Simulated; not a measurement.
Cu, diamond: geometry optimisation

Theory: DFT, LDA (PW92), plane waves (420 eV) with PAW, scalar-relativistic. (PAW data from PBE, frozen cores regenerated.)

k-point mesh 11×11×11, Fermi-Dirac smearing 0.1 eV, no spin polarisation. Cell and atoms relax.

Starting structure:

```yaml
crystal:
  lattice:
    - [0.0, 2.5168736955, 2.5168736955]
    - [2.5168736955, 0.0, 2.5168736955]
    - [2.5168736955, 2.5168736955, 0.0]
  atoms:
    - { symbol: Cu, position: [0.125, 0.125, 0.125] }
    - { symbol: Cu, position: [0.875, 0.875, 0.875] }
hamiltonian:
  xc: lda
  pseudopotentials:
    kind: paw
    paw:
      Cu: "pseudopotentials/Cu.paw"
basis:
  ecutwfc: 420
  fft_grid_basis: typed
kpoints:
  mp_grid: { grid: [11, 11, 11], shift: [0, 0, 0] }
magnetization:
  spin_polarized: false
scf:
  occupations: { method: fermi_dirac, width: 0.1 }
relax:
  max_steps: 60
  f_tol: 0.01
  cell: {}
```

Question: What cell does the relaxation end in?

Answer: Fd-3m with a = 5.149 Å; 17.06 Å³ per atom against 15.94 at the start (7.0 %).

Question: How much energy does the relaxation gain?

Answer: 20.6 meV per atom.

Path of the relaxation (the plane waves are chosen anew near the end, which can shift the energy a little):

```csv
step,E − E(final) (meV/atom),V (Å³/atom),P (GPa),max force (eV/Å)
0,20.65,15.944,6.32,0.000
1,6.54,16.427,3.28,0.000
2,0.68,16.981,0.35,0.000
3,0.63,17.049,0.02,0.000
4,0.00,17.049,0.06,0.000
5,0.00,17.063,0.00,0.000
6,0.00,17.063,0.00,0.000
```

Timing: the run behind this (2 atoms in its input) took 6.8 s on 2 threads (processor not recorded). The program was a development build.
